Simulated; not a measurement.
This Sb2O3 structure is the end of a relaxation. The cell was found from a structure generator's guess, not taken from experiment.

Method: DFT PBE, scalar-relativistic, plane waves, PAW. Cutoff 420 eV, Γ-centred mesh, Gaussian smearing, no spin polarisation.

```
Sb O
1.0
     7.61509    0.00000    0.00000
    -3.80755    6.59486    0.00000
     0.00000    0.00000   10.68154
Sb O
6 9
Cartesian
  1.8593 0.0000 5.3408
  -0.9296 1.6102 8.9013
  2.8779 4.9847 1.7803
  5.7558 0.0000 5.3408
  -2.8779 4.9847 8.9013
  0.9296 1.6102 1.7803
  3.8075 0.0000 5.3408
  -1.9856 5.5429 7.1210
  1.8220 1.0519 3.5605
  5.7931 1.0519 7.1210
  -1.9038 3.2974 8.9013
  0.0000 2.1038 0.0000
  1.9856 5.5429 3.5605
  3.8075 4.4910 0.0000
  1.9038 3.2974 1.7803
```

The zero of energy is the elements' standard structures at the same level (O₂ as a molecule); no fitted shifts are applied.

Q: What space group does it have?

A: P6_422 (No. 181). Conventional cell: a = 7.615 Å, c = 10.682 Å. Around Sb lie 1 O at 1.95 Å and 2 O at 2.07 Å; around O on a site of symmetry 222 lie 2 Sb at 1.95 Å; O on a site of symmetry 2 is surrounded by 2 Sb at 2.07 Å.

Q: How far does it lie from the elements in energy?

A: −0.609 eV/atom. Whether it is stable depends on the other phases of the system, which aren't compared here.

Q: Is it a metal?

A: No, the gap on the 6×6×4 mesh is 0.13 eV.

Q: From what recipe could a structure generator have reached it?

A: One such recipe: 3-connected net, bridging atoms on its edges, bridges bent (P6_422, No. 181). Other recipes can lead to the same cell.

The last run used a 6×6×4 mesh (in the run's order of axes) for its 15-atom cell and Gaussian smearing of 0.01 eV. Spin–orbit coupling, which can matter for Sb, is left out. Kohn–Sham gaps at this level usually fall short of measured ones. The missing spin–orbit coupling can work the other way here. Small gaps are read on the mesh alone, and bands can cross between its points. Symmetry constrained the relaxation, so the result can be a saddle point.

Wall-clock times with 15 atoms in the input, where recorded: PBE single point, 28 s; PBE cell relaxation (2 runs), 8.4 to 21 min each. They ran on one thread of Intel Xeon Platinum 8375C (Ice Lake). Launch command: `dft run input.yaml --threads 1 --pin off --max-ram 2560MiB --backend cpu --events-out ev --progress --plain --runs-dir out`. Each time covers all that its run computed. The hosts were shared, so the times are rough. The program was a development build.
